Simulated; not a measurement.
Computed with DFT PBE, scalar-relativistic, plane waves, PAW. Each cell gets a short relaxation within its symmetry: 420 eV, a coarse mesh through Γ, smearing of 0.2 eV, at most 16 steps to 0.08 eV/Å and 0.8 GPa. No spin polarisation. Energies are free energies per atom, good to about 0.1 eV/atom between metallic cells, end volumes are rough, and groups of ends are read at 0.1 Å.

Two trial cells of RbLaSn3, not yet relaxed:

A.

```xyz
5
Lattice="2.5613 -3.9670 0.0000 2.5613 3.9670 0.0000 0.0000 0.0000 8.0236" Properties=species:S:1:pos:R:3 pbc="T T T"
Rb    2.5613    0.0000    0.0000
La    0.0000    0.0000    4.0118
Sn    0.0000    0.0000    1.2476
Sn    0.0000    0.0000    6.7760
Sn    2.5613    0.0000    4.0118
```

B.

```xyz
10
Lattice="6.0760 0.0000 0.0000 0.0000 6.0760 0.0000 0.0000 0.0000 9.0709" Properties=species:S:1:pos:R:3 pbc="T T T"
Rb    0.0000    0.0000    0.0000
Rb    3.0380    3.0380    0.0000
La    0.0000    3.0380    4.8912
La    3.0380    0.0000    4.1797
Sn    0.0000    0.0000    4.5355
Sn    3.0380    3.0380    4.5355
Sn    0.0000    3.0380    0.9141
Sn    3.0380    0.0000    8.1568
Sn    0.0000    3.0380    7.9835
Sn    3.0380    0.0000    1.0874
```

Problem. Compare their energies before and after the relaxation.

Solution. As given, A is lower by 0.17 eV/atom. Relaxed, both reach the same group and a like arrangement, but the cells still differ (a = 6.804 Å, b = 6.856 Å, c = 9.090 Å against a = 4.789 Å, c = 9.047 Å), so at the screen's loose tolerances they are two strained forms of one type, 0.01 eV/atom apart, too close to order. A goes from Cmmm at 32.6 Å³/atom to P4/mmm at 42.4 Å³/atom and gains 1.24 eV/atom. B goes from P4/nmm at 33.5 Å³/atom to P4/mmm at 41.5 Å³/atom and gains 1.41 eV/atom. The closest pair in A goes from Sn–Sn at 2.50 Å to Sn–Sn at 2.74 Å. The closest pair in B goes from Sn–Sn at 2.00 Å to Sn–Sn at 2.76 Å. At the end, in A: around Rb lie 8 Sn at 3.67–3.69 Å, 2 Sn at 4.54 Å and 4 Rb at 4.83 Å; La is surrounded by 2 Sn at 3.18 Å and 4 Sn at 3.40–3.43 Å; around Sn on a site of symmetry mm2 lie 1 Sn at 2.74 Å, 1 La at 3.18 Å and 4 Rb at 3.67–3.69 Å; 1 more site not described. The lowest end among all the guesses of this search lies 0.24 eV/atom under the better of the two.

Of two of the runs behind this (PBE cell relaxation; inputs of 5 to 10 atoms), the shorter needed 3.9 min of wall time and the longer 4 min, on one thread of Intel Xeon at 2.5 GHz (Skylake/Cascade Lake). Launch command: `dft run input.yaml --threads 1 --pin off --max-ram 2560MiB --backend cpu --events-out ev --progress --plain --runs-dir out`. The hosts were shared with other jobs. The program was a development build.
